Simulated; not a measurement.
Structure: a 12-atom cell of ZrSnO4 built on tetragonal HfO2 (relaxed group P2_1/m) (no longer in that coordination), at its r2SCAN minimum. It is monoclinic, P2_1/m (No. 11); a = 5.448 Å, b = 3.480 Å, c = 7.538 Å, β = 101.4° in the conventional setting, 11.67 Å³ an atom. Around Zr lie 7 O at 2.04–2.38 Å; around O lie 1 Sn at 2.09 Å and 3 Zr at 2.09–2.38 Å; around O lie 3 Zr at 2.04–2.17 Å; around Sn lie 7 O at 2.03–2.38 Å; around O lie 3 Sn at 2.03–2.38 Å and 1 Zr at 2.13 Å; around O lie 3 Sn at 2.04–2.23 Å.

```yaml
crystal:
  lattice:
    - [5.42065, 0.00000, -0.54520]
    - [0.00000, 3.48018, 0.00000]
    - [-0.74897, 0.00000, 7.50106]
  atoms:
    - { symbol: Zr, position: [0.26284, 0.25000, 0.08954] }
    - { symbol: Zr, position: [0.73716, 0.75000, 0.91046] }
    - { symbol: O, position: [0.43399, 0.25000, 0.86501] }
    - { symbol: O, position: [0.56601, 0.75000, 0.13499] }
    - { symbol: O, position: [0.07765, 0.75000, 0.11703] }
    - { symbol: O, position: [0.92235, 0.25000, 0.88297] }
    - { symbol: Sn, position: [0.26765, 0.25000, 0.59077] }
    - { symbol: Sn, position: [0.73235, 0.75000, 0.40923] }
    - { symbol: O, position: [0.42892, 0.25000, 0.36958] }
    - { symbol: O, position: [0.57108, 0.75000, 0.63042] }
    - { symbol: O, position: [0.08327, 0.75000, 0.61970] }
    - { symbol: O, position: [0.91673, 0.25000, 0.38030] }
```

3 runs of the program on this cell differ in the functional (and in the settings that go with it). Levels are in eV from each run's valence top; v1 is the last filled band, c1 the first empty one.

Run A, mean stress 0.0 GPa (compression positive):
```tsv
point	v5	v3	v1	c1	c2	c3
Γ	-0.67	-0.33	-0.05	3.37	4.54	5.10
Z	-0.67	-0.28	-0.13	5.41	5.41	5.86
D	-0.54	-0.42	-0.10	4.94	4.94	5.86
```

Run B, mean stress -2.2 GPa (compression positive):
```tsv
point	v5	v3	v1	c1	c2	c3
Γ	-0.70	-0.35	-0.05	4.34	5.60	6.23
Z	-0.70	-0.27	-0.15	6.53	6.53	7.07
D	-0.57	-0.45	-0.12	6.02	6.02	7.05
```

Run C, mean stress -2.2 GPa (compression positive):
```tsv
point	v5	v3	v1	c1	c2	c3
Γ	-0.70	-0.34	-0.05	5.08	6.36	7.01
Z	-0.70	-0.28	-0.15	7.30	7.30	7.84
D	-0.57	-0.45	-0.12	6.78	6.78	7.83
```

Question: Match the runs to r2SCAN, HSE06, PBE0.

Answer: A is r2SCAN, B is HSE06, C is PBE0. In order of the gap: r2SCAN 3.37, HSE06 4.34, PBE0 5.08 eV. The stress vanishes for r2SCAN, which relaxed the cell.

Spin-unpolarised throughout. Whether this structure exists isn't addressed.

Spin-orbit coupling is left out.

The stress of a hybrid is loosely converged in these runs.

The meshes of the hybrids are coarse, so their gaps aren't converged to the digits shown.

Wall times with 12 atoms in the input: PBE band structure, 8.5 s; r2SCAN single point, 11 s; r2SCAN relaxation, 42 s; PBE0 single point, 55 s; HSE06 single point, 81 s; PBE relaxation, 2.8 min. They ran on one NVIDIA H100 GPU, with 2 threads of AMD EPYC 7R13 (Zen 3). The times give a sense of scale, and aren't a controlled comparison. The hosts were shared, so the times are rough. The program was a development build.
